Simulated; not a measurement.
Start of a relaxation of MnSiIr:

```cif
data_structure
_symmetry_space_group_name_H-M 'P 1'
_symmetry_Int_Tables_number 1
_cell_length_a 3.1023
_cell_length_b 3.1023
_cell_length_c 4.3899
_cell_angle_alpha 90.000
_cell_angle_beta 90.000
_cell_angle_gamma 90.000
_cell_volume 42.25
loop_
_atom_site_label
_atom_site_type_symbol
_atom_site_fract_x
_atom_site_fract_y
_atom_site_fract_z
_atom_site_occupancy
Mn1 Mn 0.50000 0.50000 0.00000 1
Si1 Si 0.00000 0.00000 0.00000 1
Ir1 Ir 0.50000 0.50000 0.50000 1
```

The calculation used DFT PBE, scalar-relativistic, plane waves, PAW. Cutoff 420 eV, Gaussian smearing, Γ-centred meshes. Cell and atoms relax first on a coarse mesh and then on a finer one. In between, the cell is made exact in the group found at 0.06 Å. In metals the finer mesh still leaves noise of several meV/atom or more. The steps can't lower the symmetry of their start. Collinear spin, starting moments Mn 4.0 μB.

A guess keeps its type if space group and coordination stay and the shape of the cell changes little (axis ratios within about 15 %, angles within 6°); the volume may change.

Problem. Does this structure survive the relaxation?

Solution. It keeps its type. The symmetry stays P4/mmm (No. 123). The volume per atom grows by 10.9 %, from 14.1 to 15.6 Å³. The shortest distance goes from 2.19 Å (Mn–Ir and Mn–Si) to 2.24 Å (Mn–Si). The ratio c/a of the conventional cell changes by a factor of 1.04. Counting neighbours within 15 % of an atom's shortest distance, the start has Ir 2, Mn 6, Si 4 and the end Ir 2, Mn 6, Si 4.

The last run used collinear spin, a 14×14×10 mesh (in the run's order of axes) for its 3-atom cell and Gaussian smearing of 0.10 eV. These runs have no spin–orbit coupling, which can matter for Ir. The magnetic state reached may not be the lowest. A structure relaxed within its symmetry needn't be a true minimum. Another cell of MnSiIr relaxed alike, in Pmmm, lies 0.66 eV/atom lower, so this cell isn't the stable form at this level.

Wall-clock times with 3 atoms in the input, where recorded: PBE single point, 6.2 s; PBE cell relaxation (3 runs), 29 s to 5.7 min each. They ran on one thread of Intel Xeon Platinum 8259CL (Skylake/Cascade Lake). Launch command: `dft run input.yaml --threads 1 --pin off --max-ram 2560MiB --backend cpu --events-out ev --progress --plain --runs-dir out`. Each time covers all that its run computed. The hosts were shared with other jobs. The program was a development build.
